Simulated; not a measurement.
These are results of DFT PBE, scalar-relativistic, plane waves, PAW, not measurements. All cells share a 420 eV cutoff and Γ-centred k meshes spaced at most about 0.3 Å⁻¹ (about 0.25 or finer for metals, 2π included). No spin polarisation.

Each guess is relaxed in cell and atoms at zero pressure, on a coarse mesh first where it starts far from rest and then on a converged one. The steps can't lower the symmetry of the start, but it can rise. Energies are static (0 K, no zero-point motion).

Two unrelaxed guesses for TlCuI₃:

A. (collinear spin from parallel moments)

```cif
data_structure
_symmetry_space_group_name_H-M 'P6_3/mmc'
_symmetry_Int_Tables_number 194
_cell_length_a 7.8448
_cell_length_b 7.8448
_cell_length_c 6.5896
_cell_angle_alpha 90.000
_cell_angle_beta 90.000
_cell_angle_gamma 120.000
_cell_volume 351.20
loop_
_atom_site_label
_atom_site_type_symbol
_atom_site_symmetry_multiplicity
_atom_site_Wyckoff_symbol
_atom_site_fract_x
_atom_site_fract_y
_atom_site_fract_z
_atom_site_occupancy
Tl1 Tl 2 d 0.33333 0.66667 0.75000 1
Cu1 Cu 2 a 0.00000 0.00000 0.00000 1
I1 I 6 h 0.83333 0.66666 0.75000 1
```

B. (collinear spin from parallel moments)

```cif
data_structure
_symmetry_space_group_name_H-M 'Pm-3m'
_symmetry_Int_Tables_number 221
_cell_length_a 5.4750
_cell_length_b 5.4750
_cell_length_c 5.4750
_cell_angle_alpha 90.000
_cell_angle_beta 90.000
_cell_angle_gamma 90.000
_cell_volume 164.12
loop_
_atom_site_label
_atom_site_type_symbol
_atom_site_symmetry_multiplicity
_atom_site_Wyckoff_symbol
_atom_site_fract_x
_atom_site_fract_y
_atom_site_fract_z
_atom_site_occupancy
Tl1 Tl 1 b 0.50000 0.50000 0.50000 1
Cu1 Cu 1 a 0.00000 0.00000 0.00000 1
I1 I 3 d 0.50000 0.00000 0.00000 1
```

Task: Do they relax into the same structure? If not, which is lower?

Result: No. B ends lower, by 13 meV/atom. A: P6_3/mmc at 35.1 Å³/atom → P6_3/mmc (hexagonal perovskite (2H) type) at 34.9 Å³/atom; B: Pm-3m at 32.8 Å³/atom → Pm-3m (cubic perovskite type) at 34.1 Å³/atom. Counting I atoms around Cu and Tl (those within 1.25 times the shortest such distance or 1.15 times the sum of covalent radii, 1.27 where that leaves under three; the shortest distance is added where it exceeds 1.18 times the sum of covalent radii), the end of A has Tl 12 from 3.8 Å, Cu 6 and the end of B has Tl 12 from 3.9 Å, Cu 6. End of A. Conventional cell: a = 7.683 Å, c = 6.819 Å. Tl has 12 I at 3.84–4.07 Å; Cu has 6 I at 2.80 Å and 2 Cu at 3.41 Å; around I lie 2 Cu at 2.80 Å, 8 I at 3.84–4.07 Å and 4 Tl at 3.84–4.07 Å. End of B. Conventional cell: a = 5.546 Å. Tl is surrounded by 12 I at 3.92 Å; around Cu lie 6 I at 2.77 Å; I is surrounded by 2 Cu at 2.77 Å, 4 Tl at 3.92 Å and 8 I at 3.92 Å.

Ends held by symmetry can be saddle points. The k mesh leaves some 4 meV/atom of noise in the energy of each metallic cell. Spin–orbit coupling, which can matter for I and Tl, is left out. In Pm-3m an odd number of electrons in the primitive cell allows no gap without spin; a larger cell or a magnetic state could open one. A magnetic state wasn't ruled out in cells without spin, among them Pm-3m. No Hubbard U is applied to the 3d shell of Cu.
